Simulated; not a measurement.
Elements on the sites of an ideal hcp lattice, at a guessed lattice constant:

```xyz
12
Lattice="4.3758 2.5264 0.0000 0.0000 5.0528 4.6676 4.3758 -2.5264 4.6676" Properties=species:S:1:pos:R:3 pbc="T T T"
Ti    1.4586    4.2106    5.8344
Ti    4.3758    4.2107    5.8344
Ti    2.9172    1.6843    1.1669
Ti    2.9172    3.3685    3.5007
Nb    4.3758   -0.8421    5.8344
Nb    4.3758    5.8949    3.5007
Nb    7.2930    0.8421    3.5007
Nb    5.8344    3.3685    8.1682
W     2.9172    1.6843    5.8344
W     5.8345    1.6842    5.8344
W     5.8344    3.3685    3.5007
W     4.3758    0.8421    3.5007
```

Cell and atoms were relaxed without symmetry on coarser meshes and computed once more. Method: DFT PBE, scalar-relativistic, plane waves, PAW.

Settings: cutoff 420 eV, Γ-centred mesh 7×6×6 on the computed 12-atom cell, Gaussian smearing of 0.10 eV; no spin polarisation.

The relaxation ran on 3×2×2 (shifted) and then 5×4×4 k points with a smearing of 0.1 eV, from sites shaken by 0.02 Å.

Problem. What does the relaxation give?

Solution. A volume of 16.97 Å³/atom and no gap on the mesh. It lies 0.01 eV/atom above the elements' standard states (static lattices, no corrections for gases). The atoms leave their sites by 0.39 Å (root mean square) and 0.43 Å at most, and the cell stretches by up to 11.0 % at fixed volume, so the lattice hasn't survived.

```yaml
crystal:
  lattice:
    - [4.40232, 3.03242, 0.02334]
    - [0.46023, 5.33560, 4.57764]
    - [3.99712, -2.31702, 4.61554]
  atoms:
    - { symbol: Ti, position: [0.99500, 0.00207, 0.26201] }
    - { symbol: Ti, position: [0.51362, 0.83477, 0.42460] }
    - { symbol: Ti, position: [0.48746, 0.17232, 0.08342] }
    - { symbol: Ti, position: [0.50134, 0.49782, 0.25954] }
    - { symbol: Nb, position: [0.99542, 0.33395, 0.91326] }
    - { symbol: Nb, position: [0.00316, 0.65998, 0.08537] }
    - { symbol: Nb, position: [0.99752, 0.00115, 0.74308] }
    - { symbol: Nb, position: [0.50252, 0.83304, 0.90646] }
    - { symbol: W, position: [0.00806, 0.66459, 0.58491] }
    - { symbol: W, position: [0.50026, 0.49828, 0.74100] }
    - { symbol: W, position: [0.00473, 0.33892, 0.42150] }
    - { symbol: W, position: [0.49729, 0.17207, 0.58406] }
```

Spin-orbit coupling is left out, which matters for the bands of heavy elements. Spin polarisation was left out, and a magnetic state may lie lower.

Cost: 2 runs of about 9.8 core-minutes in all (earlier runs that led there not counted), on Arm Neoverse V2 (shared hosts).